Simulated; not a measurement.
These are results of DFT PBE, scalar-relativistic, plane waves, PAW, and for the lanthanide a 4f-in-core norm-conserving potential, in the program, not measurements. Settings: cutoff 630 eV, Γ-centred meshes spaced at most about 0.3 Å⁻¹, and about 0.25 Å⁻¹ or finer for metals (2π included), Gaussian smearing. No spin polarisation.

These are static total energies at zero pressure.

Two forms of DyBe were relaxed alike.

A.

```yaml
crystal:
  lattice:
    - [4.71785, 0.00000, 0.00000]
    - [-2.35892, 4.08578, 0.00000]
    - [0.00000, 0.00000, 4.03249]
  atoms:
    - { symbol: Dy, position: [0.33333, 0.66667, 0.25000] }
    - { symbol: Dy, position: [0.66667, 0.33333, 0.75000] }
    - { symbol: Be, position: [0.00000, 0.00000, 0.25000] }
    - { symbol: Be, position: [0.00000, 0.00000, 0.75000] }
```

B.

```yaml
crystal:
  lattice:
    - [4.76846, 0.00000, 0.00000]
    - [-2.38423, 4.12960, 0.00000]
    - [0.00000, 0.00000, 4.02865]
  atoms:
    - { symbol: Dy, position: [0.33333, 0.66667, 0.25000] }
    - { symbol: Dy, position: [0.66667, 0.33333, 0.75000] }
    - { symbol: Be, position: [0.00000, 0.00000, 0.00000] }
    - { symbol: Be, position: [0.00000, 0.00000, 0.50000] }
```

Problem. Which form is favoured at zero pressure, and by what margin per atom?

Solution. A is lower, by 50 meV/atom. A has space group P6_3/mmc (No. 194), 19.4 Å³/atom and no gap on its mesh; B has space group P6_3/mmc (No. 194), 19.8 Å³/atom and no gap. Counting all near atoms (those within 1.25 times the shortest distance at each site; a plus sign parts nearer from farther groups), A has Dy 3+12, Be 2 and B has Dy 6+6, Be 2. In A, Dy has 3 Be at 2.72 Å, 6 Dy at 3.39 Å, 6 Be at 3.39 Å and 2 Dy at 4.03 Å; Be has 2 Be at 2.02 Å and 3 Dy at 2.72 Å. In B, Dy has 6 Be at 2.93 Å, 6 Dy at 3.41 Å and 2 Dy at 4.03 Å; Be is surrounded by 2 Be at 2.01 Å and 6 Dy at 2.93 Å. Both come from invented guesses.

Cells relaxed within their symmetry can be saddle points.

The lanthanide is trivalent by construction, without f bands, f moments or other valences.
